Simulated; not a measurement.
# From a trial cell to the properties of WC-type ZrP

Computed with an electronic-structure code (plane waves, PAW, 420 eV cutoff): PBEsol, scalar-relativistic, no spin polarisation, 10×10×10 k-mesh, Gaussian smearing of 0.05 eV. The datasets are the program's generated set soft_2.

This is a trial structure; measured cells of the compound in the Crystallography Open Database are in space group Fm-3m (rock salt).

The start:

```cif
data_structure
_symmetry_space_group_name_H-M 'P 1'
_symmetry_Int_Tables_number 1
_cell_length_a 3.5452
_cell_length_b 3.5452
_cell_length_c 3.4600
_cell_angle_alpha 90.000
_cell_angle_beta 90.000
_cell_angle_gamma 120.000
_cell_volume 37.66
loop_
_atom_site_label
_atom_site_type_symbol
_atom_site_fract_x
_atom_site_fract_y
_atom_site_fract_z
_atom_site_occupancy
Zr1 Zr 0.00000 0.00000 0.00000 1
P1 P 0.66667 0.33333 0.50000 1
```

The steps in volume:

```tsv
run	level	k-mesh	kind	V (Å³/atom)	P (GPa)	E − E(final) (meV/atom)	gap on the mesh (eV)
1	PBEsol	10×10×10	cell and atoms relaxed	18.39	0.0	0.0	metal
```

Cell and atoms are those of this level's equilibrium.

The final structure (symmetry read at 0.01 Å). Symmetry: P-6m2, No. 187, hexagonal system. Conventional cell: a = 3.541 Å, b = 3.541 Å, c = 3.387 Å, α = 90.00°, β = 90.00°, γ = 120.00°. Zr (site symmetry -6m2) is surrounded by 6 P at 2.65 Å. P (site symmetry -6m2) is surrounded by 6 Zr at 2.65 Å. (Shells end 15 % past the nearest neighbour.)

| atom | site | symmetry | x | y | z |
| --- | --- | --- | --- | --- | --- |
| Zr | 1a | -6m2 | 0.0000 | 0.0000 | 0.0000 |
| P | 1f | -6m2 | 0.6667 | 0.3333 | 0.5000 |

- At the final geometry the gap, band path included, is zero (metallic).
- The equation of state gives B0 = 136 GPa and B0′ = 4.0.
- Against the elements' standard states, run alike and uncorrected, the formation energy is -1.26 eV/atom.
- The runs in the table took roughly 0.8 core-minutes.

**Reading the result.**

With 17 valence electrons in the calculation's cell and no magnetic order, the bands, two electrons each, can't all be full or empty: band theory demands a metal. (Only strong correlation, outside this picture, could make a Mott insulator of it.) A formal count (Zr⁴⁺, P³⁻) leaves 1 electron a formula unit beyond the anions' closed shells. It goes into the bands above the anion p states, which fits the metal found.

Spin polarisation wasn't tried.
